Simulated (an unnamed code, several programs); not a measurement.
TlF built on the CsCl prototype, relaxed with r2SCAN in the unnamed code (plane waves, PAW): the symmetry is Pm-3m (No. 221, cubic); conventional cell a = 3.360 Å, 18.97 Å³ an atom. Tl has 8 F at 2.91 Å; F has 8 Tl at 2.91 Å. The cell was then scaled with its shape and fractional coordinates held. No spin polarisation. The prototype was imposed, so other structures may be more stable.

```
V (Å³/atom)  E (meV/atom)
     17.830         11.58
     18.968          0.00
     19.537          2.38
     20.106          8.96
```

Question: Pass a cubic E = c₀ + c₁u + c₂u² + c₃u³, with u = V − 19.110 Å³, through these points.

Answer: c₀ = 0.15, c₁ = +2.145, c₂ = 7.570, c₃ = -0.8459 (meV and Å³).

Question: Where is the minimum, and what bulk modulus follows?

Answer: dE/du = 0 at u = -0.138, so V₀ = 18.97 Å³. B = V₀ d²E/dV² = 18.97 × (2c₂ + 6c₃u) = 18.97 × 15.843 = 301 meV/Å³, and 1 meV/Å³ is 0.16022 GPa: 48 GPa. A third-order Birch-Murnaghan fit to all five points gives 18.97 Å³ and 48 GPa.

Question: Predict the energy and the pressure at the withheld volume, 18.399 Å³.

Answer: With u = -0.711: E ≈ 2.76 meV and P = −dE/dV ≈ +1.59 GPa. The run gives 2.73 meV and, from its stress, +1.57 GPa.

Time and hardware: 5 of the runs behind this (r2SCAN single point; inputs of 2 atoms) needed 1.1 s of wall time each, on 2 threads of Arm Neoverse V2. Launch command: `dft run input.yaml --threads 2 --pin off --max-ram 2764MiB --backend cpu --events-out ev --progress --plain --runs-dir out`. The hosts were shared, so the times are rough. The unnamed code was a development build.
